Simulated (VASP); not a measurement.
A run of VASP 6.6.1 is set up as follows.

Contents of INCAR:

```
PREC = Accurate ; ENCUT = 520
EDIFF = 1E-6 ; ISMEAR = 0
SIGMA = 0.1 ; LREAL = False
LASPH = True ; NELM = 100
ALGO = Normal ; ISIF = 2
LWAVE = False ; LCHARG = False
LDIPOL = True ; IDIPOL = 3
DIPOL = 0.5 0.5 0.380 ; GGA = PE
IVDW = 12 ; NBANDS = 26
```

The input KPOINTS:

```
regular mesh
0
Gamma
  9 9 1
```

POSCAR

```
SiGe
1.0
    3.9206516688      0.0000000000      0.0000000000
   -1.9603258344      3.3953839446      0.0000000000
    0.0000000000      0.0000000000     18.6760188852
Si Ge
2 2
Direct
    0.3333333333      0.6666666667      0.2724354411
    0.0000000000      1.0000000000      0.5180985811
    0.6666666667      0.3333333333      0.2409507094
    0.3333333333      0.6666666667      0.4866138495
```

Potentials or basis: VASP PAW PBE potentials, release 64 (Si, Ge_d).

The run is started by

```bash
$ cat potpaw_PBE.64/Si/POTCAR potpaw_PBE.64/Ge_d/POTCAR > POTCAR
$ mpirun -np 1 vasp_std > vasp.out
```

(1) What does it give for the dispersion energy per atom?

(2) Predict the band gap on the k mesh.

(3) What does it give for the largest force?

## Answers

(1) -0.218 eV.

(2) 0.02 eV, direct.

(3) 0.229 eV/Å.

The PBE+D3(BJ) single point behind this (4 atoms in its input) needed 2.2 min (wall time) on one MPI rank of Intel Xeon Platinum 8259CL (Skylake/Cascade Lake). The host was shared with other jobs.
